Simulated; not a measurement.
Method: DFT PBE, scalar-relativistic, plane waves, PAW. All cells share a 420 eV cutoff and Γ-centred k meshes spaced at most about 0.3 Å⁻¹ (about 0.25 or finer for metals, 2π included). No spin polarisation.

These are static total energies at zero pressure.

Two relaxed structures of Zr2TiB2:

1.

```yaml
crystal:
  lattice:
    - [3.15485, 0.00000, 0.00000]
    - [-1.57742, 2.73218, 0.00000]
    - [0.00000, 0.00000, 8.53931]
  atoms:
    - { symbol: Zr, position: [0.00000, 0.00000, 0.79390] }
    - { symbol: Zr, position: [0.00000, 0.00000, 0.20611] }
    - { symbol: Ti, position: [0.66667, 0.33333, 0.50000] }
    - { symbol: B, position: [0.33333, 0.66667, 0.00000] }
    - { symbol: B, position: [0.66667, 0.33333, 0.00000] }
```

2.

```yaml
crystal:
  lattice:
    - [3.00915, 0.00000, 0.00000]
    - [0.00000, 3.00915, 0.00000]
    - [0.00000, 0.00000, 8.59276]
  atoms:
    - { symbol: Zr, position: [0.50000, 0.50000, 0.72252] }
    - { symbol: Zr, position: [0.50000, 0.50000, 0.27748] }
    - { symbol: Ti, position: [0.00000, 0.00000, 0.00000] }
    - { symbol: B, position: [0.50000, 0.00000, 0.50000] }
    - { symbol: B, position: [0.00000, 0.50000, 0.50000] }
```

Question: Which is lower in energy, and by how much?

Answer: Cell 1 is lower, by 0.77 eV/atom. Cell 1 has space group P-6m2 (No. 187), 14.7 Å³/atom and no gap on its mesh; cell 2 has space group P4/mmm (No. 123), 15.6 Å³/atom and no gap. Counting B atoms around Ti and Zr (those within 1.25 times the shortest such distance or 1.15 times the sum of covalent radii; a plus sign parts nearer from farther groups; the shortest distance is added where it is long for a bond), cell 1 has Zr 6, Ti 8+12 from 4.3 Å and cell 2 has Zr 4, Ti 8+16 from 4.6 Å. Cell 1 holds B–B nets (shortest 1.82 Å); in cell 2 the shortest B–B distance is 2.13 Å, near bonding range too. The denser one is the lower, and pressure would at first widen the difference. In cell 1, around Zr lie 6 B at 2.53 Å, 3 Ti at 3.10 Å and 6 Zr at 3.15 Å; around Ti lie 6 Zr at 3.10 Å and 6 Ti at 3.15 Å; around B on its first site lie 3 B at 1.82 Å and 6 Zr at 2.53 Å; 1 more site not described. In cell 2, Zr is surrounded by 4 B at 2.43 Å, 4 Zr at 3.01 Å and 4 Ti at 3.20 Å; around Ti lie 4 Ti at 3.01 Å and 8 Zr at 3.20 Å; B has 4 B at 2.13 Å and 4 Zr at 2.43 Å. Origin: cell 1, invented, then shaken at random and relaxed again; cell 2, invented. Shaken at random and relaxed again, cell 2 falls into cell 1, 0.77 eV/atom lower, so it is a saddle point or a shallow minimum.

Cells without such a test can be saddle points.
